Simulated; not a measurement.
The elements of this relaxed trial crystal are hidden behind letters.

```
lattice vectors (Å)
   6.1127    0.0000    0.0000
   0.0000    6.1127    0.0000
   0.0000    0.0000    8.7322
fractional positions
X 0.5000 0.0000 0.2779
X 0.0000 0.5000 0.7221
X 0.5000 0.5000 0.0000
Z 0.0000 0.0000 0.5000
Q 0.0000 0.7766 0.6046
Q 0.5000 0.2479 0.1382
Q 0.0000 0.2234 0.6046
Q 0.5000 0.7521 0.1382
Q 0.2234 0.0000 0.3954
Q 0.7521 0.5000 0.8618
Q 0.7766 0.0000 0.3954
Q 0.2479 0.5000 0.8618
```

The calculation used DFT PBE, scalar-relativistic, plane waves, PAW. Plane waves to 420 eV, a 4×4×4 mesh through Γ for the 12-atom cell and 0.02 eV Gaussian smearing; no spin polarisation.

- Space group: P-4m2 (No. 115)
- Conventional cell: a = 6.113 Å, c = 8.732 Å
- Volume per atom: 27.19 Å³
- Density: 2.19 g/cm³
- Formation energy: −3.085 eV/atom
- Gap on the 4×4×4 mesh of the 12-atom cell: 4.53 eV

Energies are uncorrected and count from the elements' standard states at the same level.

Task: X is a d-block element of period 5, Z is a p-block element of period 3 and Q is a p-block element of period 2. Which elements are they?

Result: X = Zr, Z = Si, Q = O, so the formula is Zr3SiO8. Density times volume gives a mean mass of 2.19 × 27.19/1.6605 = 35.9 u per atom, and this set has 35.8 u. Zr on a site of symmetry 2mm is surrounded by 4 O at 1.95–1.98 Å; Si is surrounded by 4 O at 1.64 Å; O on its first site is surrounded by 1 Si at 1.64 Å and 1 Zr at 1.98 Å; 2 more sites not described. Other sets within the hints have nearly the same mass, so mass alone doesn't settle it; this one was computed.

Kohn–Sham gaps at this level usually fall short of measured ones. A structure relaxed within its symmetry needn't be a true minimum.

Wall-clock times with 12 atoms in the input, where recorded: PBE single point, 6.1 s; PBE cell relaxation (2 runs), 36 s to 2.6 min each. They ran on one thread of AMD EPYC 9R45 (Zen 5). Launch command: `dft run input.yaml --threads 1 --pin off --max-ram 2560MiB --backend cpu --events-out ev --progress --plain --runs-dir out`. The times give a sense of scale, and aren't a controlled comparison. The hosts were shared, so the times are rough. The program was a development build.
